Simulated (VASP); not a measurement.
A run of VASP 6.6.1 is set up as follows.

File INCAR:

```
ALGO     = Fast           # electronic algorithm
EDIFF    = 1E-6           # SCF threshold, eV
ENCUT    = 520            # plane-wave cutoff, eV
GGA      = PE             # functional
ISIF     = 2              # what is computed and relaxed
ISMEAR   = -1             # smearing method
LASPH    = T              # aspherical terms in the spheres
LCHARG   = F              # write CHGCAR
LREAL    = F              # projectors in reciprocal space
LWAVE    = F              # write WAVECAR
NBANDS   = 26             # bands
NELM     = 100            # most SCF steps
PREC     = Accurate       # precision mode
SIGMA    = 0.02           # smearing width, eV
```

File KPOINTS:

```
k-points
0
Gamma
  8 8 8
```

POSCAR

```
InGaAs2
1.0
    2.1097126868      1.2025305436      6.8182496381
   -2.1097126868      1.2025305436      6.8182496381
    0.0000000000     -2.4050610872      6.8182496381
Ga In As
1 1 2
Direct
    0.9998668391     -0.0001331609      0.0001151117
    0.4986989379      0.4986989379      0.5018662836
    0.3708713491      0.3708713491      0.3690278255
    0.8805628739      0.8805628739      0.8789907792
```

Potentials or basis: VASP PAW PBE potentials, release 64 (Ga_d, In_d, As).

Launch:

```console
$ cat potpaw_PBE.64/Ga_d/POTCAR potpaw_PBE.64/In_d/POTCAR potpaw_PBE.64/As/POTCAR > POTCAR
$ mpirun -np 1 vasp_std > vasp.out
```

**Question.** Estimate the pressure.

**Answer.** 1.7 GPa.

**Question.** Estimate the band gap on the k mesh.

**Answer.** 0.05 eV, indirect (least direct gap 0.08 eV).

**Question.** What does it give for the largest force?

**Answer.** 0.065 eV/Å.

Forces in eV/Å, atoms in the order of the input:
```
Ga   0.000 -0.011  0.064
In   0.000 -0.008 -0.044
As   0.000  0.012  0.000
As   0.000  0.008 -0.021
```

Caveat: spin-orbit coupling is left out, which moves the levels of the heavy elements. A k mesh can miss the band edges.

The PBE single point behind this (4 atoms in its input) took 13 min of wall time on one MPI rank of AMD EPYC 9R45 (Zen 5). The host was shared with other jobs.
